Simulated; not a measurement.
**Trial structures of TaW2: starts and ends**

Theory: DFT PBE, scalar-relativistic, plane waves, PAW. Settings: cutoff 420 eV, Γ-centred meshes spaced at most about 0.3 Å⁻¹, and about 0.25 Å⁻¹ or finer for metals (2π included), Gaussian smearing. No spin polarisation in the final relaxations.

Each guess was relaxed in cell and atoms at zero pressure, within the symmetry of its start. These are static total energies at zero pressure. Coordination counts all near atoms (those within 1.25 times the shortest distance at each site; a plus sign parts nearer from farther groups; a slash parts the counts of unlike sites).

| guess | made from | start group | V start (Å³/atom) | end group | V end (Å³/atom) | coordination at the end | gap on mesh (eV) | E over the lowest end (meV/atom) |
| --- | --- | --- | --- | --- | --- | --- | --- | --- |
| 1 | GdH2 type | Fm-3m | 14.7 | ? | ? | ? | ? | ? |
| 2 | Hg2Rh type | P4/mmm | 15.7 | P4/mmm | 19.8 | Ta 8+2, W 4+6 | 0 | 884 |
| 3 | Mn2N type | P-3m1 | 14.4 | P-3m1 | 17.3 | Ta 12, W 12 | 0 | 0 |
| 4 | TbGa2 type | P6/mmm | 17.0 | P6/mmm | 17.2 | Ta 2+12, W 5+6 | 0 | 62 |
| 5 | Sc2In type | P6_3/mmc | 19.1 | P6_3/mmc (Ni2In) | 17.2 | Ta 5+6, W 5+6/2+12 | 0 | 92 |

Guess 1 as it starts:

```
Ta W
1.0
     0.00000    2.80594    2.80594
     2.80594    0.00000    2.80594
     2.80594    2.80594    0.00000
Ta W
1 2
Direct
  0.00000 0.00000 0.00000
  0.75000 0.75000 0.75000
  0.25000 0.25000 0.25000
```

Question: Predict the end of this guess and its energy over the lowest end.

Answer: It ends in the fluorite type, space group Fm-3m (No. 225), with a = 6.219 Å, 20.0 Å³/atom and no gap. It lies 0.91 eV/atom over the lowest end, above guess 2 and so the highest of the set. Counting all near atoms, this end has Ta 8, W 4+6 and the lowest (guess 3) has Ta 12, W 12.

```xyz
3
Lattice="0.0000 3.1094 3.1094 3.1094 0.0000 3.1094 3.1094 3.1094 0.0000" Properties=species:S:1:pos:R:3 pbc="T T T"
Ta    0.0000    0.0000    0.0000
W     4.6641    4.6641    4.6641
W     1.5547    1.5547    1.5547
```

The zero of energy is the elements' standard structures at the same level; no fitted shifts are applied.

Question: Is the lowest end bound against the elements?

Answer: No: its formation energy is +0.33 eV/atom. A positive value: parting into the elements would lower its energy.

Spin–orbit coupling, which can matter for Ta and W, is left out. Cells relaxed within their symmetry can be saddle points. A lower structure may well exist outside this small set. Some structure types and database cells were kept out of the candidates from the start, so a known form may be missing.

Timing: 5 of the runs behind this (PBE cell relaxation; inputs of 3 to 6 atoms) needed 64 s to 4 min of wall time each (median 2.8 min), on one thread of AMD EPYC (Zen 3). Launch command: `dft run input.yaml --threads 1 --pin off --max-ram 2560MiB --backend cpu --events-out ev --progress --plain --runs-dir out`. The hosts were shared, so the times are rough. The program was a development build.
